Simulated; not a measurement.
Computed with an electronic-structure code, DFT PBE, scalar-relativistic, plane waves, PAW, and for the lanthanide a 4f-in-core norm-conserving potential. All cells share a 660 eV cutoff and Γ-centred k meshes spaced at most about 0.3 Å⁻¹ (about 0.25 or finer for metals, 2π included). Collinear spin in cells that started with moments and kept them past the coarse steps, no spin elsewhere.

All energies are static (0 K, no zero-point motion). All come from trial cells, and lower structures may exist.

Question: Order these relaxed structures of NdNb by energy, lowest first, with the energy over the lowest of them.
A.

Space group Fm-3m (No. 225). a = 6.005 Å, b = 6.005 Å, c = 6.005 Å, α = 90.00°, β = 90.00°, γ = 90.00°
```tsv
atom	site	symmetry	x	y	z
Nd	4b	m-3m	0.5000	0.0000	0.0000
Nb	4a	m-3m	0.0000	0.0000	0.0000
```

B.

Space group Pm-3m (No. 221). a = 3.652 Å, b = 3.652 Å, c = 3.652 Å, α = 90.00°, β = 90.00°, γ = 90.00°
```csv
atom,site,symmetry,x,y,z
Nd,1b,m-3m,0.5000,0.5000,0.5000
Nb,1a,m-3m,0.0000,0.0000,0.0000
```

C.

Space group P-6m2 (No. 187). a = 3.202 Å, b = 3.202 Å, c = 5.522 Å, α = 90.00°, β = 90.00°, γ = 120.00°
| atom | site | symmetry | x | y | z |
| --- | --- | --- | --- | --- | --- |
| Nd | 1a | -6m2 | 0.0000 | 0.0000 | 0.0000 |
| Nb | 1f | -6m2 | 0.6667 | 0.3333 | 0.5000 |

Answer: C (0 meV/atom), B (17 meV/atom), A (701 meV/atom). Forms: C Nd and Nb ordered on hcp sites, P-6m2; B caesium chloride type, Pm-3m; A rock salt type, Fm-3m. Counting all near atoms (those within 1.25 times the shortest distance at each site; a plus sign parts nearer from farther groups): C has Nd 12, Nb 12; B has Nd 8+6, Nb 8+6; A has Nd 6, Nb 6. Even the lowest lies +0.64 eV/atom against the elements.

Cells relaxed within their symmetry can be saddle points. Some structure types and database cells were kept out of the candidates from the start, so a known form may be missing.

The lanthanide is trivalent by construction, without f bands, f moments or other valences. The reference runs of the other elements, and any phases without the lanthanide, used 420 eV, which shifts energies against them by under 10 meV/atom. The lanthanide's reference is the lowest of its hcp, dhcp and fcc cells.

Cost: 3 of the runs behind this (PBE cell relaxation; inputs of 2 atoms) took 5.4 to 8.7 min of wall time each, on one thread of AMD EPYC (Zen 3). Launch command: `dft run input.yaml --threads 1 --pin off --max-ram 2560MiB --backend cpu --events-out ev --progress --plain --runs-dir out`. The hosts were shared, so the times are rough. The program was a development build.
